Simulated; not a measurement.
Energy ranking of HfNiS₄ structures

All numbers below come from DFT PBE, scalar-relativistic, plane waves, PAW. Settings: cutoff 420 eV, Γ-centred meshes spaced at most about 0.3 Å⁻¹, and about 0.25 Å⁻¹ or finer for metals (2π included), Gaussian smearing. Cells run with spin keep no moment; the others have no spin polarisation.

Formation energies are uncorrected and refer to the elements' standard structures at the same level.

These are static total energies at zero pressure. Larger cells and other orderings weren't all tried, so the list isn't exhaustive. Spin–orbit coupling, which can matter for Hf, is left out. No Hubbard U is applied to the 3d shell of Ni. The reference form of S is held partly by dispersion forces, which this level lacks.

Invented guesses were relaxed alike, and ends that match in structure were merged. ΔE counts from the first row. Coordination counts S atoms around Hf and Ni (those within 1.25 times the shortest such distance or 1.15 times the sum of covalent radii; the shortest distance is added where it is long for a bond). The ends were matched against large subsets of the Crystallography Open Database and the Materials Project, so a missing match doesn't prove that a structure is unreported.

| # | reached from | type and space group | atoms | Å³/atom | coordination | ΔE (meV/atom) | gap on mesh (eV) | in databases |
| --- | --- | --- | --- | --- | --- | --- | --- | --- |
| 1 | MgTiH4 type (P4/mmm) | P4/mmm (No. 123) | 6 | 18.0 | Hf 8, Ni 8 | 0 | 0.00 | no match |
| 2 | GdCo4Si type (P-6m2) | P-6m2 (No. 187) | 6 | 16.8 | Hf 15 from 3.4 Å, Ni 6 | 845 | 0.00 | no match |
| 3 | ErInCo4 type (F-43m) | F-43m (No. 216) | 6 | 15.8 | Hf 12, Ni 12 from 3.0 Å | 1147 | 0.00 | no match |

The lowest: Space group P4/mmm (No. 123), tetragonal, a = 4.218 Å, c = 6.076 Å. Around Hf lie 8 S at 2.64 Å; Ni is surrounded by 8 S at 2.56 Å; S has 2 Ni at 2.56 Å, 2 Hf at 2.64 Å, 5 S at 2.91–2.98 Å and 1 S at 3.16 Å. Its energy over the elements is −0.44 eV/atom. A negative formation energy is needed for stability but isn't enough: competing phases decide. An observed structure of this formula, if there is one, may be missing.

Space group P4/mmm (No. 123). a = 4.218 Å, b = 4.218 Å, c = 6.076 Å, α = 90.00°, β = 90.00°, γ = 90.00°
```json
{"atom": "Hf", "site": "1d", "symmetry": "4/mmm", "x": "0.5000", "y": "0.5000", "z": "0.5000"}
{"atom": "Ni", "site": "1a", "symmetry": "4/mmm", "x": "0.0000", "y": "0.0000", "z": "0.0000"}
{"atom": "S", "site": "4i", "symmetry": "2mm.", "x": "0.0000", "y": "0.5000", "z": "0.7603"}
```

The second: Space group P-6m2 (No. 187), hexagonal, a = 5.999 Å, c = 3.228 Å. Hf has 2 Hf at 3.23 Å, 15 S at 3.41–3.46 Å and 3 Ni at 3.46 Å; Ni is surrounded by 6 S at 2.28 Å, 2 Ni at 3.23 Å, 3 S at 3.46 Å and 3 Hf at 3.46 Å; S on a site of symmetry -6m2 is surrounded by 6 S at 2.46 Å, 2 S at 3.23 Å, 3 Ni at 3.46 Å and 3 Hf at 3.46 Å; S on a site of symmetry mm2 is surrounded by 2 Ni at 2.28 Å, 2 S at 2.46 Å, 2 S at 2.78 Å, 4 S at 3.22–3.23 Å and 4 Hf at 3.41 Å. Counting S atoms around Hf and Ni, the first has Hf 8, Ni 8 and the second has Hf 15 from 3.4 Å, Ni 6. Cells relaxed within their symmetry can be saddle points.

```xyz
6
Lattice="5.9993 0.0000 0.0000 -2.9997 5.1956 0.0000 0.0000 0.0000 3.2283" Properties=species:S:1:pos:R:3 pbc="T T T"
Hf    0.0000    0.0000    0.0000
Ni    0.0000    3.4637    0.0000
S     2.9997    1.7319    0.0000
S    -1.3909    2.6607    1.6141
S     1.3909    2.6607    1.6141
S     0.0000    5.0698    1.6141
```

Some candidate types were left out of the draw beforehand, so a known form may be missing.
